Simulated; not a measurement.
## Structures of CaHI: which is lowest?

Plane-wave DFT with scalar-relativistic PAW potentials, cutoff 420 eV, Γ-centred meshes chosen by cell and gap, Gaussian smearing with energies taken to zero width. Every cell was relaxed (cell and atoms) in a run of its own, within the symmetry of its start. Functional: PBE.

Relaxed structures (starts from databases or built by putting these elements on another compound's sites):
A. P-62m, 9 atoms in the computed cell, a = 9.271 Å, c = 4.125 Å; sites (symmetry × multiplicity) Ca m2m × 3, H m2m × 3, I -6.. × 2 + -62m × 1; start: built
B. Pmmn, 6 atoms in the computed cell, a = 4.216 Å, b = 4.310 Å, c = 10.576 Å; sites (symmetry × multiplicity) Ca mm2 × 2, H mm2 × 2, I mm2 × 2; start: built
C. Cmcm, 6 atoms in the computed cell, a = 6.497 Å, b = 6.497 Å, c = 8.528 Å; sites (symmetry × multiplicity) Ca m2m × 4, H 2/m.. × 4, I m2m × 4; start: built

Problem. Rank them by energy. Could pressure change the order?

Solution.
| structure | group | E − E(lowest) (meV/atom) | V (Å³/atom) | gap on mesh (eV) |
| --- | --- | --- | --- | --- |
| B | Pmmn | 0.0 | 32.03 | 2.27 |
| C | Cmcm | 33 | 30.00 | 2.23 |
| A | P-62m | 132 | 34.11 | 2.35 |

B is lowest, 33 meV/atom under C. C is denser by 2.03 Å³/atom, so pressure favours it: ΔE/ΔV, with ΔE in eV and 1 eV/Å³ = 160.2 GPa, gives about 2.6 GPa for equal enthalpy if both cells were rigid, a rough figure since the two compress differently. Without a dispersion term the weakly bound lowest cell is too large, so ΔV and this pressure are artefacts in part: a slight pressure closes the gap between layers first. Other structures may lie lower than all of these, and vibrations aren't counted.

Spin-orbit coupling is left out, which matters for the bands of heavy elements.

Timing: 3 timed runs behind this (PBE cell relaxation; inputs of 6 to 9 atoms) took 15 s to 3.1 min of wall time each, on one thread of Intel Xeon 6975P-C (Granite Rapids). Launch command: `dft run input.yaml --threads 1 --pin off --max-ram 2560MiB --backend cpu --events-out ev --progress --plain --runs-dir out`. The hosts were shared, and the program was a development build.
